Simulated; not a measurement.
Method: DFT PBE, scalar-relativistic, plane waves, PAW. All cells share a 420 eV cutoff and Γ-centred k meshes spaced at most about 0.3 Å⁻¹ (about 0.25 or finer for metals, 2π included). Spin is collinear in cells that carry moments; the others ran without spin or lost their moments.

These are static total energies at zero pressure.

Problem. Which of these relaxed structures of Mg3Co2C is the lowest in energy?
1.
(no moments)
```
CELL_PARAMETERS angstrom
3.60150 0.00000 0.00000
0.00000 3.60150 0.00000
0.00000 0.00000 9.84918
ATOMIC_POSITIONS crystal
Mg 0.50000 0.50000 0.80636
Mg 0.50000 0.50000 0.19364
Mg 0.50000 0.50000 0.50000
Co 0.00000 0.50000 0.00000
Co 0.50000 0.00000 0.00000
C 0.00000 0.00000 0.00000
```

2.
(parallel moments up to 1.3 μB)
```
CELL_PARAMETERS angstrom
2.77718 0.00000 0.00000
0.00000 2.77718 0.00000
0.00000 0.00000 10.31522
ATOMIC_POSITIONS crystal
Mg 0.50000 0.50000 0.13098
Mg 0.50000 0.50000 0.50000
Mg 0.50000 0.50000 0.86902
Co 0.00000 0.00000 0.31949
Co 0.00000 0.00000 0.68051
C 0.00000 0.00000 0.00000
```

3.
(no moments)
```
CELL_PARAMETERS angstrom
3.66415 0.00000 0.00000
0.00000 3.66415 0.00000
0.00000 0.00000 7.11576
ATOMIC_POSITIONS crystal
Mg 0.00000 0.00000 0.26156
Mg 0.00000 0.00000 0.73844
Mg 0.50000 0.50000 0.50000
Co 0.00000 0.50000 0.00000
Co 0.50000 0.00000 0.00000
C 0.50000 0.50000 0.00000
```

Solution. 3. The next of these, cell 1, lies 149 meV/atom higher. Forms: cell 3 P4/mmm; cell 1 P4/mmm; cell 2 P4/mmm. Counting Co or Mg atoms around C (for each partner element, those within 1.25 times its shortest distance or 1.15 times the sum of covalent radii, where it is the nearest in units of that sum or under 1.3): cell 3 has C 4; cell 1 has C 4; cell 2 has C 8. Origin: cell 1 and cell 2, invented; cell 3, invented, then shaken at random and relaxed again. The lowest form computed isn't among them: it has space group Pmma (No. 51), 15.0 Å³/atom and lies 75 meV/atom below the best shown. Even the lowest of the cells shown lies +0.11 eV/atom against the elements.

A magnetic state wasn't ruled out in cells without spin, among them P4/mmm at 15.9 Å³/atom, P4/mmm at 21.3 Å³/atom. The magnetic state reached may not be the lowest. Cells relaxed within their symmetry can be saddle points. Some structure types and database cells were kept out of the candidates from the start, so a known form may be missing.
